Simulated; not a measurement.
**Migration: Zn started in the widest void in zincblende BAs, 65 atoms, charge +2**

Computed with DFT, PBEsol, PAW, plane waves.

Command:

```sh
dft run in.yaml --threads 8 --pin off --max-ram 118750MiB --runs-dir r --events-out ev --progress --plain --backend cuda --devices 0,
```

The input less its lattice and atoms:

```yaml
crystal:
  symmetry: { detect: false }
kpoints:
  mp_grid: { grid: [1, 1, 1], shift: [0.25, 0.25, 0.25] }
hamiltonian:
  xc: pbesol
total_charge: 2
scf:
  occupations: { method: fermi_dirac, width: 0.01 }
neb:
  images: 5
  f_tol: 0.06
  max_iterations: 90
  relax_end_points: true
```

First end, relaxed:

```xyz
65
Lattice="9.5358 0.0000 0.0000 0.0000 9.5358 0.0000 0.0000 0.0000 9.5358" Properties=species:S:1:pos:R:3 pbc="T T T"
B     9.5334    9.5336    0.0001
B     9.5226    9.5218    4.7502
B     0.0031    4.7659    9.5338
B     9.5331    4.7639    4.7648
B     4.7666    0.0023    9.5338
B     4.7644    9.5321    4.7648
B     4.7764    4.7769    0.0490
B     4.7549    4.7533    4.7228
B     2.3825    2.3816    9.5333
B     2.2614    2.2612    4.6449
B     2.3076    7.2228    0.0709
B     2.3824    7.1498    4.7651
B     7.2215    2.3092    0.0693
B     7.1510    2.3813    4.7650
B     7.1577    7.1568    0.0046
B     7.2209    7.2207    4.6936
B     2.3669    9.5223    2.3702
B     2.3820    9.5322    7.1474
B     2.3820    4.7638    2.3799
B     2.3406    4.7544    7.1377
B     7.1528    9.5329    2.3811
B     7.1513    0.0022    7.1496
B     7.1512    4.7659    2.3858
B     7.2026    4.7753    7.1593
B     9.5227    2.3664    2.3697
B     9.5331    2.3812    7.1475
B     9.5332    7.1521    2.3817
B     0.0031    7.1503    7.1496
B     4.7644    2.3812    2.3799
B     4.7552    2.3394    7.1369
B     4.7666    7.1503    2.3859
B     4.7760    7.2013    7.1604
As    1.1905    1.1899    1.1853
As    1.1564    1.1556    5.9608
As    1.1749    5.9564    1.2111
As    1.1861    5.9675    5.9490
As    5.9569    1.1749    1.2105
As    5.9686    1.1847    5.9488
As    5.9779    5.9771    1.2087
As    6.0703    6.0679    5.8857
As    3.5694    3.5687    1.1977
As    3.4205    3.4175    5.8001
As    3.5840    8.3589    1.2067
As    3.5693    8.3501    5.9522
As    8.3591    3.5835    1.2060
As    8.3516    3.5682    5.9518
As    8.3486    8.3480    1.1959
As    8.3589    8.3579    5.9672
As    3.5775    1.1559    3.5396
As    3.5664    1.1852    8.3508
As    3.5662    5.9673    3.5687
As    3.5005    6.0738    8.4567
As    8.3384    1.1895    3.5732
As    8.3630    1.1754    8.3401
As    8.3626    5.9564    3.5593
As    8.3618    5.9769    8.3604
As    1.1565    3.5771    3.5392
As    1.1862    3.5655    8.3509
As    1.1903    8.3375    3.5735
As    1.1751    8.3632    8.3400
As    5.9685    3.5651    3.5683
As    6.0720    3.5014    8.4524
As    5.9569    8.3623    3.5589
As    5.9778    8.3609    8.3605
Zn    4.7005    4.7076    7.0943
```

The last end differs by the jump below and was relaxed too.

Atom 65 (Zn) jumps. The converged band:

```tsv
image	path length (Å)	energy (eV)	x of the mover (Å)	y (Å)	z (Å)
0	0.00	0.000	4.700	4.708	7.094
1	0.44	0.130	4.886	4.887	7.272
2	0.88	0.282	5.115	5.116	7.500
3	1.28	0.082	5.339	5.339	7.723
4	1.68	-0.451	5.561	5.561	7.945
5	2.08	-1.037	5.776	5.776	8.160
6	2.47	-1.298	5.962	5.961	8.345
```

Highest image (2):

```xyz
65
Lattice="9.5358 0.0000 0.0000 0.0000 9.5358 0.0000 0.0000 0.0000 9.5358" Properties=species:S:1:pos:R:3 pbc="T T T"
B     9.5293    9.5289    0.0068
B     0.0131    0.0125    4.7599
B     9.5346    4.7660    9.5316
B     9.5281    4.7614    4.7545
B     4.7665    9.5341    9.5317
B     4.7619    9.5275    4.7545
B     4.7378    4.7376    0.0695
B     4.7651    4.7644    4.7060
B     2.3679    2.3673    9.5243
B     2.3767    2.3762    4.7599
B     2.2992    7.2560    0.1040
B     2.3678    7.1407    4.7509
B     7.2562    2.2990    0.1038
B     7.1413    2.3672    4.7509
B     7.1396    7.1390    9.5228
B     7.2561    7.2557    4.6829
B     2.3767    0.0126    2.3963
B     2.3715    9.5275    7.1450
B     2.3715    4.7613    2.3754
B     2.3230    4.7646    7.1482
B     7.1594    9.5288    2.3768
B     7.1485    9.5341    7.1496
B     7.1485    4.7660    2.3820
B     7.2221    4.7371    7.1209
B     0.0131    2.3762    2.3963
B     9.5281    2.3708    7.1451
B     9.5292    7.1589    2.3769
B     9.5346    7.1480    7.1497
B     4.7619    2.3709    2.3754
B     4.7652    2.3224    7.1481
B     4.7665    7.1480    2.3820
B     4.7377    7.2215    7.1213
As    1.1875    1.1870    1.1954
As    1.1968    1.1961    5.9623
As    1.1662    5.9624    1.2141
As    1.1686    5.9624    5.9403
As    5.9629    1.1657    1.2140
As    5.9630    1.1680    5.9402
As    5.9601    5.9596    1.1958
As    6.0485    6.0471    5.7217
As    3.5438    3.5432    1.2023
As    3.5785    3.5779    5.9615
As    3.5875    8.3776    1.2255
As    3.5438    8.3545    5.9268
As    8.3781    3.5870    1.2255
As    8.3552    3.5431    5.9267
As    8.3367    8.3362    1.1841
As    8.3781    8.3775    5.9707
As    3.5790    1.1963    3.5799
As    3.5573    1.1681    8.3460
As    3.5572    5.9624    3.5518
As    3.3378    6.0482    8.4316
As    8.3481    1.1869    3.5706
As    8.3665    1.1658    8.3461
As    8.3664    5.9624    3.5495
As    8.3485    5.9595    8.3432
As    1.1968    3.5785    3.5798
As    1.1687    3.5566    8.3460
As    1.1875    8.3475    3.5707
As    1.1662    8.3662    8.3461
As    5.9630    3.5565    3.5517
As    6.0488    3.3378    8.4307
As    5.9629    8.3660    3.5495
As    5.9601    8.3479    8.3432
Zn    5.1153    5.1158    7.4998
```

What are the barriers forward and back?

0.282 eV forward and 1.579 eV back, at the single k point (¼, ¼, ¼) without its symmetry partners and without charge corrections. The two differ because the ends are different sites or relaxed into different distortions; from the lower end the barrier is the larger one. The one k point singles out an axis, so the ends can be distorted along it and jumps that symmetry makes equal can differ. The highest image climbed; that it is a first-order saddle isn't proved.

Time: 30 s of wall time on one NVIDIA GB300 with 8 processor threads, on a host shared with other runs; peak host memory 2.6 GiB.
